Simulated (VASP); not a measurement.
## Input and output of a VASP PBEsol single-point calculation on InP (distorted zincblende)

INCAR

```
LWAVE = .FALSE.
ISMEAR = -1
PREC = Accurate
LCHARG = .FALSE.
IBRION = -1
NSW = 0
NELM = 120
GGA = PS
ISIF = 2
SIGMA = 0.02
LREAL = .FALSE.
NBANDS = 16
EDIFF = 1E-7
LASPH = .TRUE.
ENCUT = 520
```

KPOINTS

```
KPOINTS created by Atomic Simulation Environment
0
Gamma
6 6 6
0 0 0
```

POSCAR

```
In P
 1.0000000000000000
    -0.0775000000000000    2.9310000000000000    2.9373000000000000
     2.9893000000000001   -0.0391000000000000    2.8988999999999998
     2.9853000000000001    2.8885999999999998   -0.0351000000000000
 In  P
   1   1
Cartesian
  2.9784726699999999  0.0380850600000000  2.9290009499999998
  1.4616027300000001  1.4323943699999999  1.4134402500000001
```

VASP ran with the recommended PBE PAW datasets (18 valence electrons in the cell).

From OUTCAR

```
k-points           NKPTS =    112   k-points in BZ     NKDIM =    112   number of bands    NBANDS=     16

   NELECT =      18.0000    total number of electrons

   dimension x,y,z NGX =    32 NGY =   32 NGZ =   32
   dimension x,y,z NGXF=    64 NGYF=   64 NGZF=   64

  energy-cutoff  :      520.00
  volume of cell :       52.03
      direct lattice vectors                 reciprocal lattice vectors
    -0.077500000  2.931000000  2.937300000    -0.160921949  0.168353008  0.168210902
     2.989300000 -0.039100000  2.898900000     0.165057688 -0.168487375  0.172481009
     2.985300000  2.888600000 -0.035100000     0.165518240  0.173083666 -0.168345270

 k-points in reciprocal lattice and weights: KPOINTS created by Atomic Simulation Env
   0.00000000  0.00000000  0.00000000       0.005
   0.16666667  0.00000000  0.00000000       0.009
   0.33333333 -0.00000000  0.00000000       0.009
   0.50000000 -0.00000000  0.00000000       0.005
   0.00000000  0.16666667 -0.00000000       0.009
   0.16666667  0.16666667  0.00000000       0.009
   0.33333333  0.16666667  0.00000000       0.009
   0.50000000  0.16666667 -0.00000000       0.009
   ...

 E-fermi :   5.0256

 k-point     1 :       0.0000    0.0000    0.0000
  band No.  band energies     occupation
      1      -9.4396      2.00000
      2      -9.3768      2.00000
      3      -9.3666      2.00000
      4      -9.2448      2.00000
      5      -9.2410      2.00000
      6      -6.5855      2.00000
      7       4.5009      2.00000
      8       4.8100      1.99996
      9       4.8375      1.99984
     10       5.2091      0.00021
     11       8.4634      0.00000
     12       8.7117      0.00000
     13       9.1752      0.00000
     14      12.9172      0.00000
     15      13.8672      0.00000
     16      14.3559      0.00000

 k-point     2 :       0.1667    0.0000    0.0000
  band No.  band energies     occupation
      1      -9.4439      2.00000
      2      -9.3809      2.00000
      3      -9.3672      2.00000
      4      -9.2443      2.00000
      5      -9.2393      2.00000
      6      -6.3106      2.00000
      7       2.6350      2.00000
      8       4.2470      2.00000
      9       4.6028      2.00000
     10       6.3402      0.00000
     11       8.9603      0.00000
     12       9.0337      0.00000
     13       9.5011      0.00000
     14      13.2019      0.00000
     15      13.5253      0.00000
     16      14.0365      0.00000

 k-point     3 :       0.3333   -0.0000    0.0000
  band No.  band energies     occupation
      1      -9.4762      2.00000
      2      -9.3792      2.00000
      3      -9.3574      2.00000
      4      -9.2398      2.00000
      5      -9.2326      2.00000
      6      -5.6209      2.00000
      7       0.4301      2.00000
      8       3.8290      2.00000
      9       4.2679      2.00000
     10       6.2061      0.00000
     11       9.3038      0.00000
     12       9.6950      0.00000
     13      10.7276      0.00000
     14      13.3399      0.00000
     15      13.8330      0.00000
     16      14.0190      0.00000

 k-point     4 :       0.5000   -0.0000    0.0000
  band No.  band energies     occupation
      1      -9.4967      2.00000
      2      -9.3746      2.00000
      3      -9.3540      2.00000
      4      -9.2357      2.00000
      5      -9.2274      2.00000
      6      -5.1409      2.00000
      7      -0.5895      2.00000
      8       3.6503      2.00000
      9       4.1285      2.00000
     10       6.0611      0.00000
     11       9.2714      0.00000
     12       9.6534      0.00000
     13      11.5522      0.00000
     14      13.8837      0.00000
     15      15.1048      0.00000
     16      15.2806      0.00000

 k-point     5 :       0.0000    0.1667   -0.0000
  band No.  band energies     occupation
      1      -9.4505      2.00000
      2      -9.3817      2.00000
      3      -9.3531      2.00000
      4      -9.2460      2.00000
      5      -9.2391      2.00000
      6      -6.2885      2.00000
      7       2.4937      2.00000
      8       4.2954      2.00000
      9       4.5976      2.00000
     10       6.3620      0.00000
     11       8.8456      0.00000
     12       9.0648      0.00000
     13       9.6355      0.00000
     14      13.0554      0.00000
     15      13.3611      0.00000
     16      14.0044      0.00000

 k-point     6 :       0.1667    0.1667    0.0000
  band No.  band energies     occupation
      1      -9.4630      2.00000
      2      -9.3755      2.00000
      3      -9.3439      2.00000
      4      -9.2547      2.00000
      5      -9.2336      2.00000
      6      -6.1855      2.00000
      7       2.5558      2.00000
      8       3.8632      2.00000
      9       3.9770      2.00000
     10       7.1975      0.00000
     11       7.7523      0.00000
     12       9.7191      0.00000
     13      10.1785      0.00000
     14      11.9764      0.00000
     15      14.1972      0.00000
     16      14.9432      0.00000

 k-point     7 :       0.3333    0.1667    0.0000
  band No.  band energies     occupation
      1      -9.4928      2.00000
      2      -9.3637      2.00000
      3      -9.3349      2.00000
      4      -9.2584      2.00000
      5      -9.2264      2.00000
      6      -5.6126      2.00000
      7       0.9629      2.00000
      8       3.1681      2.00000
      9       3.5365      2.00000
     10       7.2973      0.00000
     11       8.3389      0.00000
     12      10.0024      0.00000
     13      10.7148      0.00000
     14      12.7153      0.00000
     15      14.6550      0.00000
     16      15.3152      0.00000

 k-point     8 :       0.5000    0.1667   -0.0000
  band No.  band energies     occupation
      1      -9.5105      2.00000
      2      -9.3597      2.00000
      3      -9.3351      2.00000
      4      -9.2495      2.00000
      5      -9.2255      2.00000
      6      -4.9872      2.00000
      7      -0.3682      2.00000
      8       2.6140      2.00000
      9       3.4476      2.00000
     10       7.1742      0.00000
     11       8.9972      0.00000
     12      10.4243      0.00000
     13      10.9728      0.00000
     14      13.8547      0.00000
     15      15.2310      0.00000
     16      15.5401      0.00000

 k-point     9 :      -0.3333    0.1667   -0.0000
  band No.  band energies     occupation
      1      -9.4965      2.00000
      2      -9.3687      2.00000
      3      -9.3396      2.00000
      4      -9.2425      2.00000
      5      -9.2337      2.00000
      6      -5.1810      2.00000
      7       0.0041      2.00000
      8       2.4510      2.00000
      9       3.7432      2.00000
     10       7.3071      0.00000
     11       9.2072      0.00000
     12      10.1669      0.00000
     13      10.8809      0.00000
     14      13.3525      0.00000
     15      14.5947      0.00000
     16      15.5716      0.00000

 k-point    10 :      -0.1667    0.1667   -0.0000
  band No.  band energies     occupation
      1      -9.4642      2.00000
      2      -9.3829      2.00000
      3      -9.3475      2.00000
      4      -9.2461      2.00000
      5      -9.2361      2.00000
      6      -5.8754      2.00000
      7       1.4996      2.00000
      8       3.0650      2.00000
      9       4.1990      2.00000
     10       7.3109      0.00000
     11       9.0732      0.00000
     12       9.5555      0.00000
     13       9.9160      0.00000
     14      12.4980      0.00000
     15      13.9885      0.00000
     16      15.4472      0.00000

 k-point    11 :       0.0000    0.3333   -0.0000
  band No.  band energies     occupation
      1      -9.4915      2.00000
      2      -9.3672      2.00000
      3      -9.3382      2.00000
      4      -9.2435      2.00000
      5      -9.2298      2.00000
      6      -5.5198      2.00000
      7       0.1876      2.00000
      8       3.7941      2.00000
      9       4.2102      2.00000
     10       6.2323      0.00000
     11       9.0626      0.00000
     12      10.0479      0.00000
     13      10.8197      0.00000
     14      13.2588      0.00000
     15      13.7334      0.00000
     16      13.8133      0.00000

 k-point    12 :       0.1667    0.3333   -0.0000
  band No.  band energies     occupation
      1      -9.5036      2.00000
      2      -9.3563      2.00000
      3      -9.3213      2.00000
      4      -9.2590      2.00000
      5      -9.2258      2.00000
      6      -5.5439      2.00000
      7       0.6778      2.00000
      8       3.3758      2.00000
      9       3.5168      2.00000
     10       7.2674      0.00000
     11       8.0606      0.00000
     12      10.1751      0.00000
     13      10.8428      0.00000
     14      12.6545      0.00000
     15      14.4783      0.00000
     16      15.1258      0.00000

 ...

  Total       -0.4742368     -0.1303541     -0.1175952      1.0302356      0.2868848      1.1348341
  in kB      -14.6039938     -4.0142189     -3.6213127     31.7258290      8.8345400     34.9469094
  external PRESSURE =      -7.4131751 kB  Pullay stress =       0.0000000 kB

 POSITION                                       TOTAL-FORCE (eV/Angst)
 -----------------------------------------------------------------------------------
      2.97847      0.03809      2.92900        -0.289766     -0.841699     -0.701472
      1.46160      1.43239      1.41344         0.289766      0.841699      0.701472
 -----------------------------------------------------------------------------------
    total drift:                               -0.000675      0.000202      0.000265

  FREE ENERGIE OF THE ION-ELECTRON SYSTEM (eV)
  ---------------------------------------------------
  free  energy   TOTEN  =        -9.0440548244 eV

  energy  without entropy=       -9.0440544254  energy(sigma->0) =       -9.04405462
```

```
gap between bands v and c on the k mesh : 0.37 eV
least direct gap on the k mesh          : 0.37 eV
pressure                                : -0.7 GPa
largest force                           : 1.13 eV/Å
```

Band v is the last that the valence electrons fill when counted band by band, and c is the next.
